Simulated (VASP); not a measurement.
# Settings for H₂O: self-consistent run

H₂O, molecule in box, 3 atoms in the cell. PBEsol; PAW potentials O, H (PBE set). VASP 6.6.1.

Wanted: levels at the zone centre within 0.05 eV.

What the run is for: levels.

Caution: the series after EDIFF ran at its loose choice, so their scatter is partly unfinished convergence.

Levels at the zone centre: counted from the valence top at that point.

POSCAR:
```
H2O
1.0
   10.0000000000      0.0000000000      0.0000000000
    0.0000000000     11.0000000000      0.0000000000
    0.0000000000      0.0000000000     10.0000000000
O H
1 2
Direct
    0.4628400000      0.5292090900      0.4823100000
    0.5397600000      0.5608636400      0.5279000000
    0.4767300000      0.4429545500      0.4789000000
```

The series start from Plane-wave cutoff (eV): 520; Electronic threshold (eV): 1e-6; Aspherical gradient terms in the spheres (LASPH): yes; Projection operators (LREAL): Auto, ROPT -0.00025; Placing of the Fermi level (EFERMI): EFERMI=MIDGAP. Each series keeps the choices made before it, and each single choice may use up half of a tolerance.

## Plane-wave cutoff (eV)

| Plane-wave cutoff (eV) | Levels at the zone centre, largest deviation (eV) | SCF iterations |
|---|---|---|
| 400 | 0.004 | 25 |
| 460 | 0.002 | 25 |
| 520 | 0.004 | 26 |
| 600 | 0.001 | 25 |
| 720 (reference) | 0.000 | 25 |

Chosen: 400, the loosest value from which every tighter one stays within half of the tolerance.

## Electronic threshold (eV)

| Electronic threshold (eV) | Levels at the zone centre, largest deviation (eV) | SCF iterations |
|---|---|---|
| 0.001 | 0.013 | 17 |
| 0.0001 | 0.005 | 19 |
| 1e-5 | 0.000 | 22 |
| 1e-6 | 0.002 | 25 |
| 1e-7 | 0.000 | 27 |
| 1e-8 (reference) | 0.000 | 28 |

Chosen: 0.001.

## Aspherical gradient terms in the spheres (LASPH)

| Aspherical gradient terms in the spheres (LASPH) | Levels at the zone centre, largest deviation (eV) | SCF iterations |
|---|---|---|
| yes | 0.000 | 17 |
| no | 0.008 | 17 |

Chosen: yes.

## Projection operators (LREAL)

| Projection operators (LREAL) | Levels at the zone centre, largest deviation (eV) | SCF iterations |
|---|---|---|
| Auto, ROPT -0.005 | 0.002 | 17 |
| Auto, ROPT -0.002 | 0.000 | 17 |
| Auto, ROPT -0.001 | 0.000 | 17 |
| Auto, ROPT -0.0005 | 0.000 | 17 |
| Auto, ROPT -0.00025 | 0.000 | 17 |
| Auto, ROPT -0.0001 | 0.000 | 17 |
| False (reference) | 0.000 | 17 |

Chosen: Auto, ROPT -0.005.

## Placing of the Fermi level (EFERMI)

| Placing of the Fermi level (EFERMI) | Levels at the zone centre, largest deviation (eV) | SCF iterations | Time (s) |
|---|---|---|---|
| EFERMI=MIDGAP | 0.000 | 17 | 29 |
| EFERMI=LEGACY | 0.000 | 17 | 28 |

Chosen: EFERMI=MIDGAP.

## All choices together

| Input | Levels at the zone centre, largest deviation (eV) | Time (s) |
|---|---|---|
| the program's defaults (naive) | 0.017 | 10 |
| chosen settings | 0.018 | 29 |
| reference settings throughout | 0.000 | 125 |

The tolerance is met.

Values of the reference run: Levels at the zone centre: -1.997, 0, 6.271 eV from the valence top at Gamma.

## The input

INCAR:
```
SYSTEM = H2O
GGA = PS
ISMEAR = 0
SIGMA = 0.03
LWAVE = .FALSE.
LCHARG = .FALSE.
ISIF = 0
PREC = Accurate
LASPH = .TRUE.
LREAL = Auto
ALGO = Normal
EDIFF = 0.001
NELM = 120
GGA_COMPAT = .FALSE.
ENCUT = 400
EFERMI = MIDGAP
NELMDL = -8
ROPT = -0.005 -0.005
```

KPOINTS:
```
k-points
0
Gamma
  1 1 1
```

Commands:
```
cat potpaw_PBE.64/O/POTCAR potpaw_PBE.64/H/POTCAR > POTCAR
mpirun -np 1 vasp_gam > vasp.out
```

The naive input happens to agree within the tolerance here, in 10 s.

The chosen input took VASP 6.6.1 29 s on 1 core (Intel Xeon Platinum 8259CL @ 2.50GHz (Skylake/Cascade Lake)), a shared host.

## An input that fails: damping step far too long

The electronic loop stops at its limit of 96 steps.

Changes against the starting input:
```
- ALGO = Normal
- NELM = 120
+ ALGO = Damped
+ NELM = 96
+ TIME = 4.0
```
